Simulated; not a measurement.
# Hf3ZrSe8: the cost of one run

Computed with an electronic-structure code (DFT PBE, scalar-relativistic, plane waves, PAW, unless a step's input says otherwise).

### 1 The starting structure

Symmetry: P-3m1, No. 164, trigonal system. The conventional cell has a = 3.767 Å, b = 3.767 Å, c = 24.566 Å, α = 90.00°, β = 90.00°, γ = 120.00°. Around Zr (site symmetry -3m) lie 6 Se at 2.66 Å. Hf (site symmetry -3m) has 6 Se at 2.66 Å as nearest neighbours. Around Hf (site symmetry 3m) lie 6 Se at 2.66 Å. Se (site symmetry 3m) is surrounded by 3 Hf at 2.66 Å. Around Se (site symmetry 3m) lie 3 Zr at 2.66 Å.

Structure file:

```xyz
12
Lattice="3.7670 0.0000 0.0000 -1.8835 3.2623 0.0000 0.0000 0.0000 24.5655" Properties=species:S:1:pos:R:3 pbc="T T T"
Zr    0.0000    0.0000   12.2828
Hf    0.0000    0.0000    0.0000
Hf    0.0000    0.0000    6.1414
Hf    0.0000    0.0000   18.4242
Se    0.0000    2.1749    1.5353
Se    0.0000    2.1749    7.6767
Se    0.0000    2.1749   13.8181
Se    0.0000    2.1749   19.9595
Se    1.8835    1.0874    4.6060
Se    1.8835    1.0874   10.7474
Se    1.8835    1.0874   16.8888
Se    1.8835    1.0874   23.0302
```

The start is an ordering of an alloy on its end members' structure types: elements ordered on the sites of the ZrSe2 type, Hf/Zr on Zr (P-3m1, No. 164).

### 2 A first look at the guess

Input file input.yaml:

```yaml
crystal:
  lattice:
    - [3.76695508, 0.0, 0.0]
    - [-1.88347754, 3.2622788, 0.0]
    - [0.0, 0.0, 24.56554504]
  atoms:
    - { symbol: Zr, position: [0.0, 0.0, 0.5] }
    - { symbol: Hf, position: [0.0, 0.0, 0.0] }
    - { symbol: Hf, position: [0.0, 0.0, 0.25] }
    - { symbol: Hf, position: [0.0, 0.0, 0.75] }
    - { symbol: Se, position: [0.33333333, 0.66666667, 0.0625] }
    - { symbol: Se, position: [0.33333333, 0.66666667, 0.3125] }
    - { symbol: Se, position: [0.33333333, 0.66666667, 0.5625] }
    - { symbol: Se, position: [0.33333333, 0.66666667, 0.8125] }
    - { symbol: Se, position: [0.66666667, 0.33333333, 0.1875] }
    - { symbol: Se, position: [0.66666667, 0.33333333, 0.4375] }
    - { symbol: Se, position: [0.66666667, 0.33333333, 0.6875] }
    - { symbol: Se, position: [0.66666667, 0.33333333, 0.9375] }
basis:
  ecutwfc: 420
kpoints:
  mp_grid: { grid: [6, 6, 1] }
hamiltonian:
  xc: pbe
scf:
  occupations: { method: gaussian, width: 0.1 }
  lower_state_search: "off"
output:
  forces: true
  stress: true
  eigenvalues: true
```

The run is started by

```console
$ dft run input.yaml --threads 1 --pin off --max-ram 2560MiB --backend cpu --events-out ev --progress --plain --runs-dir out
```

What time and memory should one allow on 1 thread of Arm Neoverse V2, shared host?

About 16 s, with a peak of 0.71 GiB.
